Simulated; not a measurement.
BaCu:

```
Ba Cu
1.0
     0.00000    2.98757    2.98757
     2.98757    0.00000    2.98757
     2.98757    2.98757    0.00000
Ba Cu
1 1
Direct
  0.00000 0.00000 0.00000
  0.50000 0.50000 0.50000
```

The cell was built by a generator and needn't be a form met in nature.

```yaml
Program: an electronic-structure code
Task: relaxation of cell and atoms
Functional: r2SCAN
Potentials_or_basis: built-in PAW
Cutoff: "500 eV (not typed: the program's choice for these potentials)"
k_mesh: 8 × 8 × 8
Occupations: fermi-dirac, width 0.05 eV
Spin: no spin polarisation
```

At the start: volume 26.67 Å³/atom.

Problem. Where does the relaxation end?

Solution. It ends after 6 steps and the volume is 35.65 Å³/atom (+33.7 %); space group Fm-3m (No. 225, to 0.05 Å).

The path:
```
step  energy change (eV)  largest force (eV/Å)  volume (Å³)
   1              0.0000                0.0000        53.33
   2             -0.3598                0.0000        61.52
   3             -0.4627                0.0000        68.26
   4             -0.4715                0.0000        70.76
   5             -0.4717                0.0000        71.31
   6             -0.4758                0.0000        71.31
```

Final structure:
```cif
data_structure
_symmetry_space_group_name_H-M 'P 1'
_symmetry_Int_Tables_number 1
_cell_length_a 4.6546
_cell_length_b 4.6546
_cell_length_c 4.6546
_cell_angle_alpha 60.000
_cell_angle_beta 60.000
_cell_angle_gamma 60.000
_cell_volume 71.31
loop_
_atom_site_label
_atom_site_type_symbol
_atom_site_fract_x
_atom_site_fract_y
_atom_site_fract_z
_atom_site_occupancy
Ba1 Ba 0.00000 0.00000 0.00000 1
Cu1 Cu 0.50000 0.50000 0.50000 1
```

Caveat: the volume moved by over 15 %; the plane-wave basis is chosen anew once the cell has moved, so the energies of steps on either side of that aren't comparable; the PAW data sets come from PBE, with cores solved anew for the run's functional, which leaves a small shift of forces and pressure.

Time and hardware: the r2SCAN cell relaxation behind this (2 atoms in its input) needed 22 s of wall time on 2 threads of Arm Neoverse V2, with a peak memory of 0.59 GiB. Launch command: `dft run input.yaml --threads 2 --pin off --max-ram 5632MiB --backend cpu --events-out ev --progress --plain --runs-dir out`. The host was shared, so the time is rough. The program was a development build.
